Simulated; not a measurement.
Level of theory: DFT PBE+D3(BJ), scalar-relativistic, plane waves, PAW. All cells share a 420 eV cutoff and Γ-centred k meshes spaced at most about 0.3 Å⁻¹ (about 0.25 or finer for metals, 2π included). No spin polarisation in the final relaxations.

All energies are static (0 K, no zero-point motion).

Two forms of H₂SeBr were relaxed alike.

1.

```
H Se Br
1.0
     3.55509    0.00000    0.00000
    -1.77755    3.07880    0.00000
     0.00000    0.00000    5.31670
H Se Br
2 1 1
Direct
  0.33333 0.66667 0.00000
  0.66667 0.33333 0.00000
  0.00000 0.00000 0.00000
  0.00000 0.00000 0.50000
```

2.

```
H Se Br
1.0
     3.50306    0.00000    0.00000
     0.00000    3.50306    0.00000
     0.00000    0.00000    4.64888
H Se Br
2 1 1
Cartesian
  1.7515 0.0000 0.0000
  0.0000 1.7515 0.0000
  0.0000 0.0000 0.0000
  1.7515 1.7515 2.3244
```

Question: Which is lower in energy, and by how much?

Answer: Cell 2 is lower, by 141 meV/atom. Cell 1 has space group P6/mmm (No. 191), 14.5 Å³/atom and no gap on its mesh; cell 2 has space group P4/mmm (No. 123), 14.3 Å³/atom and no gap. The shortest distance is 2.05 Å (H–Se and H–H) in cell 1 and 1.75 Å (H–Se) in cell 2. Even the lower one lies +0.38 eV/atom against the reference forms of the elements (uncorrected), so neither is stable at this level. In cell 1, H is surrounded by 3 H at 2.05 Å and 3 Se at 2.05 Å; Se has 6 H at 2.05 Å and 2 Br at 2.66 Å; Br is surrounded by 2 Se at 2.66 Å. In cell 2, H is surrounded by 2 Se at 1.75 Å, 4 H at 2.48 Å and 4 Br at 2.91 Å; Se has 4 H at 1.75 Å; Br is surrounded by 8 H at 2.91 Å (long against the sum of covalent radii). Both come from invented guesses.

In P6/mmm, P4/mmm an odd number of electrons in the primitive cell allows no gap without spin; a larger cell or a magnetic state could open one. With hydrogen, zero-point motion can shift such differences by 10 meV/atom or more. A magnetic state wasn't ruled out in cells without spin, among them P6/mmm, P4/mmm. Cells relaxed within their symmetry can be saddle points.

Of two of the runs behind this (PBE+D3(BJ) cell relaxation; inputs of 4 atoms), the shorter took 36 s of wall time and the longer 39 s, on one thread of Intel Xeon at 2.7 GHz. Launch command: `dft run input.yaml --threads 1 --pin off --max-ram 2560MiB --backend cpu --events-out ev --progress --plain --runs-dir out`. The hosts were shared, and the program was a development build.
